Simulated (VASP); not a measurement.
Here is a VASP 6.6.1 calculation.

Contents of INCAR:

```
PREC     = Accurate       # precision mode
ENCUT    = 600            # plane-wave cutoff, eV
EDIFF    = 1E-7           # SCF threshold, eV
ISMEAR   = -1             # smearing method
SIGMA    = 0.05           # smearing width, eV
LREAL    = F              # projectors in reciprocal space
LASPH    = T              # aspherical terms in the spheres
NELM     = 150            # most SCF steps
ALGO     = Fast           # electronic algorithm
ISIF     = 3              # what is computed and relaxed
LWAVE    = F              # write WAVECAR
LCHARG   = F              # write CHGCAR
ISPIN    = 2              # spin polarisation
MAGMOM   = 3 0 0          # initial moments
LORBIT   = 11             # projections on sites
LMAXMIX  = 4              # l up to which the mixer works
GGA      = PE             # functional
IBRION   = 2              # ionic algorithm
NSW      = 40             # ionic steps
EDIFFG   = -0.02          # ionic threshold
```

File KPOINTS:

```
Automatic mesh
0
Gamma
  5 5 5
```

The input POSCAR:

```
CrI2
1.0
    2.2039073700      1.2724265100      6.6632420100
   -2.2039073700      1.2724265100      6.6632420100
    0.0000000000     -2.5448530200      6.6632420100
Cr I
1 2
Direct
    0.0000000000      0.0000000000      0.0000000000
    0.2520000000      0.2520000000      0.2520000000
    0.7480000000      0.7480000000      0.7480000000
```

Potentials or basis: VASP PAW PBE potentials, release 64 (Cr_pv, I).

The run is started by

```bash
$ cat potpaw_PBE.64/Cr_pv/POTCAR potpaw_PBE.64/I/POTCAR > POTCAR
$ mpirun -np 1 vasp_std > vasp.out
```

(1) Predict the net moment.

(2) Predict the band gap on the k mesh.

(3) Predict the site moments.

(4) Predict the relaxed cell.

## Answers

(1) 4.00 μB per cell.

(2) none (metal or under the smearing width).

(3) Cr +3.70; I -0.05 μB.

(4) a = 7.661 Å, b = 7.661 Å, c = 7.661 Å, α = 31.00°, β = 31.00°, γ = 31.00°.

Caveat: semilocal functionals often make such compounds metallic where correlation or magnetic order opens a gap, which also shifts bond lengths.

Run time: the PBE cell relaxation behind this (3 atoms in its input) took 53 min of wall time on one MPI rank of AMD EPYC 9R45 (Zen 5). The host was shared with other jobs, which can slow a run.
